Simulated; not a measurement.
As vacancy in EuCo2As2

All numbers are calculated (PBEsol, collinear spin, no spin-orbit coupling; PAW set soft_2, 420 eV, k-mesh 4×4×2 shifted by half a step), not measured.

The relaxed host crystal (no gap at this level of theory):

```xyz
5
Lattice="-1.9788 1.9788 5.1059 1.9788 -1.9788 5.1059 1.9788 1.9788 -5.1059" Properties=species:S:1:pos:R:3 pbc="T T T"
Eu    0.0000    0.0000    0.0000
Co    0.0000    1.9788    2.5529
Co    1.9788    0.0000    2.5529
As    0.0000    0.0000    3.7304
As    0.0000    0.0000    6.4813
```

Supercell of 20 atoms, rows of the matrix [[-1,1,0],[-1,-1,-2],[-1,-1,0]] times the cell vectors; As vacancy at (0.365, 0.365, 0.000) in fractions of the cell above. Atoms are relaxed at the host's cell, from a start shaken by 0.05 Å near the defect. The cell loses 1 of its 8 As, so this is a heavily defective crystal.

Distances from the empty As site (Å), by shell of the perfect crystal:

```
shell  perfect crystal  relaxed, charge 0
 4 Co             2.30               2.29
```

```
charge  moment of the cell (μB)  gap of the cell on the mesh (eV)
     0                    30.65                              0.00
```

At charge 0 the unpaired electrons sit on atoms with moments (μB): 4 Eu of 6.67, 4 Co of 0.63.

Formation energy of the neutral defect: 3.25 eV, taking atoms from and to the elements' standard states (no corrections for gases), so it belongs to those chemical potentials alone.

Caveats: 4f shell without a U, which puts 4f levels too near the Fermi level; open f or d shells may hold a state above the lowest; small supercell, so energies and levels can be off by tenths of an eV; one random start near the defect, so other minima are possible; the structure is a trial one, which the measured volume doesn't suit well.

Wall time of the runs, where recorded: PBEsol single point (20 atoms), 9.1 s; PBEsol cell relaxation (2 runs, 5 atoms), 28 to 31 s each; PBEsol relaxation (19 atoms), 5.3 min. They ran on 8 threads of Intel Xeon 6975P-C (Granite Rapids). Launch command: `dft run input.yaml --threads 8 --pin off --max-ram 14336MiB --backend cpu --events-out ev --progress --plain --runs-dir out`. The times give a sense of scale, and aren't a controlled comparison. The machines were shared with other jobs. The program was a development build.
